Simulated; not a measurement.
**What a trial cell of Ba3InBP2 relaxes into**

All numbers below come from DFT PBE, scalar-relativistic, plane waves, PAW. Cutoff 420 eV, Gaussian smearing, Γ-centred meshes. Cell and atoms relax first on a coarse mesh, the cell is then made exact in the group found at 0.06 to 0.08 Å, and last on a converged mesh; the steps can't lower the symmetry of their start. No spin polarisation.

A trial structure of Ba3InBP2 was built thus: random cell by space group and Wyckoff sites (R32, No. 155). Its size is a rough estimate.

```cif
data_structure
_symmetry_space_group_name_H-M 'P 1'
_symmetry_Int_Tables_number 1
_cell_length_a 6.8765
_cell_length_b 6.8765
_cell_length_c 6.8765
_cell_angle_alpha 55.871
_cell_angle_beta 55.871
_cell_angle_gamma 55.871
_cell_volume 207.92
loop_
_atom_site_label
_atom_site_type_symbol
_atom_site_fract_x
_atom_site_fract_y
_atom_site_fract_z
_atom_site_occupancy
Ba1 Ba 0.07567 0.92433 0.50000 1
Ba2 Ba 0.50000 0.07567 0.92433 1
Ba3 Ba 0.92433 0.50000 0.07567 1
In1 In 0.00000 0.00000 0.00000 1
B1 B 0.50000 0.50000 0.50000 1
P1 P 0.64542 0.64542 0.64542 1
P2 P 0.35458 0.35458 0.35458 1
```

Energies over the elements count from the elements' standard structures at the same level, with no fitted energy shifts. The references include black phosphorus.

Q: Describe the relaxed structure.

A: The symmetry stays R32 (No. 155). The volume per atom grows by 23.4 %, from 29.7 to 36.6 Å³. The shortest distance goes from 2.52 Å (B–P) to 1.78 Å (B–P). The ratio c/a of the conventional cell changes by a factor of 0.56. Conventional cell: a = 8.405 Å, c = 12.578 Å. Ba is surrounded by 1 B at 3.01 Å, 2 In at 3.42 Å and 4 P at 3.49–3.62 Å; In has 6 Ba at 3.42 Å; B is surrounded by 2 P at 1.78 Å and 3 Ba at 3.01 Å; P has 1 B at 1.78 Å, 6 Ba at 3.49–3.62 Å and 1 P at 3.56 Å.

```xyz
7
Lattice="4.2026 2.4264 4.1926 -4.2026 2.4264 4.1926 0.0000 -4.8528 4.1926" Properties=species:S:1:pos:R:3 pbc="T T T"
Ba   -3.0061    0.0000    6.2890
Ba    1.5030   -2.6033    6.2890
Ba    1.5030    2.6033    6.2890
In    0.0000    0.0000    0.0000
B     0.0000    0.0000    6.2890
P     0.0000    0.0000    8.0696
P     0.0000    0.0000    4.5084
```

Q: How does it come out in energy, and is it a metal?

A: The energy over the elements is −0.44 eV/atom. The gap on the 6×6×6 mesh of the 7-atom cell is 0 eV (a metal).

A negative formation energy is needed for stability but isn't enough: competing phases decide.

The last run used Gaussian smearing of 0.10 eV. The reference form of P is held partly by dispersion forces, which this level lacks. A later test with randomly moved atoms came back to the same energy, though modes that don't fit the test's cell weren't probed.

Of two of the runs behind this (PBE cell relaxation; inputs of 7 atoms), the shorter needed 68 s of wall time and the longer 1.9 min, on one thread of Intel Xeon 6975P-C (Granite Rapids). Launch command: `dft run input.yaml --threads 1 --pin off --max-ram 2560MiB --backend cpu --events-out ev --progress --plain --runs-dir out`. The hosts were shared, and the program was a development build.
